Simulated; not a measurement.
Computed with DFT PBE, scalar-relativistic, plane waves, PAW. Several structures of Mg₃CdS₂ were relaxed, and the powder pattern of one of them was computed from 10° to 70° in 2θ (λ = 1.5406 Å; lines under 1 % are left out).

Cu Kα1 powder pattern (kinematic, no thermal factors).
```csv
2θ (°),relative intensity
15.63,29
24.84,19
27.25,73
29.49,72
31.57,50
37.20,1
40.58,100
42.18,6
48.16,14
49.57,32
50.96,11
53.64,3
56.22,24
58.73,2
58.74,15
61.19,14
62.38,9
64.75,14
65.92,6
68.23,3
```

Problem. Which structure gives it?
A.

```
Mg Cd S
1.0
     6.53987    0.00000    0.00000
    -3.26994    5.66370    0.00000
     0.00000    0.00000    3.58110
Mg Cd S
3 1 2
Direct
  0.00000 0.50000 0.00000
  0.50000 0.00000 0.00000
  0.50000 0.50000 0.00000
  0.00000 0.00000 0.00000
  0.66667 0.33333 0.50000
  0.33333 0.66667 0.50000
```

B.

```
Mg Cd S
1.0
     3.62594    0.00000    0.00000
    -1.81297    3.14016    0.00000
     0.00000    0.00000   10.76603
Mg Cd S
3 1 2
Direct
  0.00000 0.00000 0.50000
  0.33333 0.66667 0.21570
  0.66667 0.33333 0.78430
  0.00000 0.00000 0.00000
  0.33333 0.66667 0.64203
  0.66667 0.33333 0.35797
```

C.

```
Mg Cd S
1.0
     3.62086    0.00000    0.00000
    -1.81043    3.13575    0.00000
     0.00000    0.00000   21.55291
Mg Cd S
6 2 4
Cartesian
  1.8104 1.0453 18.4862
  0.0000 0.0000 0.0000
  0.0000 2.0905 3.0667
  0.0000 0.0000 10.7765
  0.0000 2.0905 7.7097
  1.8104 1.0453 13.8432
  0.0000 0.0000 5.3882
  0.0000 0.0000 16.1647
  0.0000 2.0905 20.0235
  1.8104 1.0453 1.5295
  0.0000 2.0905 12.3059
  1.8104 1.0453 9.2470
```

Solution. A. Its strongest line, at 2θ = 40.58°, has d = λ/(2 sin θ) = 2.221 Å and is the (2 0 1) reflection of the conventional P6/mmm cell with a = 6.540 Å, c = 3.581 Å. The others have their strongest lines at 33.0° (B); 33.0° (C).

The cells needn't be stable.
